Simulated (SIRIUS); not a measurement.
Crystal: Ge2Mo.

```
Ge Mo
1.0
     2.92008    0.00000    0.00000
     0.00000    2.92008    0.00000
     0.00000    0.00000    6.76668
Ge Mo
2 1
Direct
  0.00000 0.00000 0.19090
  0.00000 0.00000 0.80910
  0.00000 0.00000 0.50000
```

The cell was built by a generator and needn't be a form met in nature.

Program: SIRIUS 7.12.0. Alike in all runs: task single point; potentials or basis PseudoDojo 0.4.1 PBE standard (scalar relativistic); no spin polarisation; cell as given; k mesh 5 × 5 × 2; cutoff (eV) 1102; smearing fermi-dirac 0.05 eV; the mesh is coarse, so values aren't converged.

**Question.** Order these runs on this cell by their pressure, lowest first.
A. level PW91; libxc names ["XC_GGA_X_PW91", "XC_GGA_C_PW91"]
B. level RPBE; libxc names ["XC_GGA_X_RPBE", "XC_GGA_C_PBE"]
C. level LDA; libxc names ["XC_LDA_X", "XC_LDA_C_PW"]
D. level BLYP; libxc names ["XC_GGA_X_B88", "XC_GGA_C_LYP"]
E. level AM05; libxc names ["XC_GGA_X_AM05", "XC_GGA_C_AM05"]

**Answer.** C (16.1 GPa), E (18.4 GPa), A (23.5 GPa), B (25.8 GPa), D (29.5 GPa).

Caveats: all runs use coarse meshes; the potentials were made for another functional, which shifts forces and pressure; the pressure on the cell as given is tens of GPa (some runs).

Runs at the PBE level aren't shown here.

Wall times with 3 atoms in the input: PW91 single point, 48 s; AM05 single point, 49 s; RPBE single point, 49 s; LDA single point, 50 s; BLYP single point, 52 s. They ran on one thread of Intel Xeon Platinum 8259CL (Skylake/Cascade Lake). The times give a sense of scale, and aren't a controlled comparison. The hosts were shared with other jobs.
